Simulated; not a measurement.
## Defects and dopants in YbIn5Co

Calculated with a plane-wave PAW code (scalar-relativistic, PAW set soft_2), not measured. The host crystal, relaxed (Kohn–Sham gap 0.00 eV):

```cif
data_structure
_symmetry_space_group_name_H-M 'P 1'
_symmetry_Int_Tables_number 1
_cell_length_a 4.4973
_cell_length_b 4.4973
_cell_length_c 7.3896
_cell_angle_alpha 90.000
_cell_angle_beta 90.000
_cell_angle_gamma 90.000
_cell_volume 149.46
loop_
_atom_site_label
_atom_site_type_symbol
_atom_site_fract_x
_atom_site_fract_y
_atom_site_fract_z
_atom_site_occupancy
Yb1 Yb 0.00000 0.00000 0.00000 1
Co1 Co 0.00000 0.00000 0.50000 1
In1 In 0.50000 0.50000 0.00000 1
In2 In 0.00000 0.50000 0.30499 1
In3 In 0.00000 0.50000 0.69501 1
In4 In 0.50000 0.00000 0.69501 1
In5 In 0.50000 0.00000 0.30499 1
```

Atoms are relaxed in small periodic supercells at the host's cell. Formation energies are those of the neutral defect, with atoms from and to the elements' standard states and no corrections; they are left out where an element with a U changes, an open 4f shell is known to end too high at times, atoms moved far or the cell holds a carrier in a band. Distances are those to the atoms of the nearest element, out to 1.25 times the shortest (mean and range); atoms of other elements can lie among them. They are left out where the atom moved off its site or the cell is too small to hold the shell. Moments under 0.05 μB aren't shown.

```csv
defect,method,host atoms,formation energy (eV),"nearest element, host → defect (Å)",notes
Co vacancy,PBEsol,21,0.45,8 In: 2.67 → 2.65,a
In vacancy,PBEsol,21,1.40,–,b
Yb vacancy,PBEsol,21,2.35,–,a
```

Notes: a, atoms kept the symmetry of the start, so a distorted state could lie lower; b, one start alone.

Among the PBEsol rows the formation energy rises in the order Co vacancy (0.45), In vacancy (1.40), Yb vacancy (2.35).

Caveats: 4f shell without a U, which puts 4f levels too near the Fermi level; a metal with Cr, Mn, Fe, Co or Ni was run without spin, and may be magnetic; small cells.

Wall-clock times, where recorded: PBEsol single point (3 runs, 21 atoms), 6.3 to 16 s each; PBEsol cell relaxation (3 runs, 7 atoms), 13 to 28 s each; PBEsol relaxation (3 runs, 20 atoms), 27 s to 3 min each. They ran on 8 threads of various Arm Neoverse and Intel Xeon processors. Launch command: `dft run input.yaml --threads 8 --pin off --max-ram 14336MiB --backend cpu --events-out ev --progress --plain --runs-dir out`. Each time covers all that its run computed. The machines were shared with other jobs. The program was a development build.
